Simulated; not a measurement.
# Screening candidate structures of Al5Cu3

The calculation used DFT PBE, scalar-relativistic, plane waves, PAW. Each cell gets a short relaxation within its symmetry: 420 eV, a coarse mesh through Γ, smearing of 0.2 eV, at most 16 steps to 0.08 eV/Å and 0.8 GPa. No spin polarisation. Energies are free energies per atom, good to about 0.1 eV/atom between metallic cells, end volumes are rough, and groups of ends are read at 0.1 Å.

The candidates are structure types from databases with the species swapped, cells proposed by chemical analogy and random cells on Wyckoff sites, with guessed sizes.

```tsv
#	made from	sites	V start (Å³/atom)
1	Li3Mg5 cell (I4/mmm)	Al 8f, 2a; Cu 4c, 2b	19.4
2	random sites (Im-3m)	Al 8c, 2a; Cu 6b	18.0
3	proposed by analogy (P4/mmm)	Al 2h, 2h, 1a; Cu 2g, 1b	13.9
4	random sites (I4/mmm)	Al 8f, 2b; Cu 2a, 4e	15.8
5	random sites (Cmmm)	Al 2d, 8q; Cu 4e, 2b	15.2
6	Ti3Pd5 cell (P4/mmm)	Al 2g, 1a, 2h; Cu 2h, 1b	15.1
7	Ti3Al5 cell (Pmmm)	Al 1c, 1a, 1f, 2s; Cu 2r, 1h	15.2
8	random sites (P6/mmm)	Al 3f, 1a, 1b; Cu 3g	15.3
9	proposed by analogy (P4/mmm)	Al 1a, 4k; Cu 1c, 2f	13.9
10	proposed by analogy (Cmmm)	Al 4e, 2b, 4h; Cu 2a, 4j	13.9
11	Ti3Al5 cell (P4/mmm)	Al 4i, 1a; Cu 1b, 1c, 1d	15.2
12	Al3Ni5 cell (Cmmm)	Al 2a, 4e, 4h; Cu 2b, 4j	13.5
13	random sites (Pm-3m)	Al 3c, 1b, 1a; Cu 3d	15.7
14	random sites (P4mm)	Al 1b, 2c, 1b, 1a; Cu 2c, 1b	14.0
15	random sites (P6/mmm)	Al 3g, 2c; Cu 2d, 1b	15.1
16	random sites (I4/mmm)	Al 4c, 4d, 2b; Cu 4e, 2a	15.7
17	random sites (Cmmm)	Al 8p, 2d; Cu 4i, 2a	17.7
18	random sites (P-3m1)	Al 1a, 2d, 2d; Cu 3f	15.9
19	proposed by analogy (Im-3m)	Al 2a, 8c; Cu 6b	13.9
20	random sites (F-43m)	Al 16e, 4d; Cu 4c, 4b, 4a	17.5
21	Yb3Ge5 cell (P-62m)	Al 2c, 3f; Cu 3g	15.7
22	random sites (Pm-3m)	Al 3d, 1a, 1b; Cu 3c	17.9
23	Zn5Pd3 cell (P4/mmm)	Al 2g, 2g, 1c; Cu 2h, 1d	13.9
24	proposed by analogy (R-3m)	Al 6c, 3a, 6c; Cu 3b, 6c	13.9
```

Problem. What does the screen give?

Solution. The lowest end has space group R-3m (No. 166) and 15.4 Å³/atom; only candidate 24 reaches it. The lowest start before relaxing, candidate 24, is that one. 3 other ends lie within 0.1 eV/atom of it, so the top isn't resolved yet.

```csv
#,E start (eV/atom),E end (eV/atom),end group,V end (Å³/atom),finished,same end as
24,0.07,0.00,R-3m,15.4,yes,-
23,0.18,0.04,P4/mmm,14.3,yes,-
3,0.18,0.04,P4/mmm,14.3,yes,23
11,0.14,0.08,P4/mmm,14.5,yes,-
1,0.41,0.09,I4/mmm,14.5,yes,-
9,0.19,0.10,P4/mmm,14.4,yes,-
7,0.14,0.10,Pmmm,14.4,yes,-
10,0.13,0.11,Cmmm,14.4,yes,-
12,0.17,0.11,Cmmm,14.4,yes,10
21,0.66,0.12,P-62m,14.8,yes,-
6,0.20,0.14,P4/mmm,14.7,yes,-
19,0.18,0.17,Im-3m,14.5,yes,-
2,0.33,0.17,Im-3m,14.6,yes,19
18,0.96,0.32,P6/mmm,17.4,yes,-
14,3.73,0.39,P4mm,17.7,yes,-
8,0.87,0.40,P6/mmm,16.4,yes,-
13,0.50,0.46,Pm-3m,17.1,yes,-
22,0.47,0.46,Pm-3m,17.3,yes,13
5,1.94,0.51,Cmmm,18.9,yes,-
16,1.10,0.57,I4/mmm,17.6,yes,-
4,2.08,0.65,I4/mmm,23.5,yes,-
17,8.37,0.81,Cmmm,21.1,stopped early,-
15,3.76,1.00,P6/mmm,29.4,yes,-
20,3.07,1.38,F-43m,32.7,yes,-
```

Energies count from the lowest end; groups are read at 0.1 Å. Cells stopped early, at the step cap or the time limit, are upper bounds. Ends are matched loosely, so a merged end can be a slightly distorted copy, and ends listed apart can be strained forms of one structure.

The runs shown took about 17 CPU minutes on Arm Neoverse V2, a shared host. Some types were kept out of the candidates beforehand, so the set may lack a known form.
